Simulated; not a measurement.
This trial cell of Gd2ZrN3 was written down by chemical analogy (Immm, No. 71). Its size is a guess.

```xyz
6
Lattice="-1.7925 2.5350 5.3775 1.7925 -2.5350 5.3775 1.7925 2.5350 -5.3775" Properties=species:S:1:pos:R:3 pbc="T T T"
Gd    0.0000    0.0000    7.1704
Gd    0.0000    0.0000    3.5846
Zr    0.0000    0.0000    0.0000
N     0.0000    2.5350    0.0000
N     0.0000    2.5350    3.5846
N     1.7925    0.0000    1.7929
```

Level of theory: DFT PBE, scalar-relativistic, plane waves, PAW. Cutoff 420 eV, Gaussian smearing, Γ-centred meshes. Cell and atoms relax first on a coarse mesh, the cell is then made exact in the group found at 0.06 to 0.08 Å, and last on a converged mesh; the steps can't lower the symmetry of their start. Collinear spin, starting moments Gd 7.0 (×2) μB.

A guess keeps its type if space group and coordination stay and the shape of the cell changes little (axis ratios within about 15 %, angles within 6°); the volume may change.

Q: Does this structure survive the relaxation?

A: It keeps its type. The symmetry stays Immm (No. 71). The volume per atom shrinks by 13.3 %, from 16.3 to 14.1 Å³. The shortest distance goes from 2.53 Å (Gd–N and Zr–N) to 2.31 Å (Zr–N). Counting neighbours within 15 % of an atom's shortest distance, the start has Gd 6, N 6, Zr 6 and the end Gd 6, N 6, Zr 6.

The last run used collinear spin, a 12×12×12 mesh for its 6-atom cell and Gaussian smearing of 0.10 eV. The 4f shell of Gd is treated without a Hubbard U, which places its levels poorly. The magnetic state reached may not be the lowest. Symmetry constrained the relaxation, so the result can be a saddle point.

Timing: of two of the runs behind this (PBE cell relaxation; inputs of 6 atoms), the shorter took 28 s of wall time and the longer 4.7 min, on one thread of AMD EPYC 9R45 (Zen 5). Launch command: `dft run input.yaml --threads 1 --pin off --max-ram 2560MiB --backend cpu --events-out ev --progress --plain --runs-dir out`. The hosts were shared, and the program was a development build.
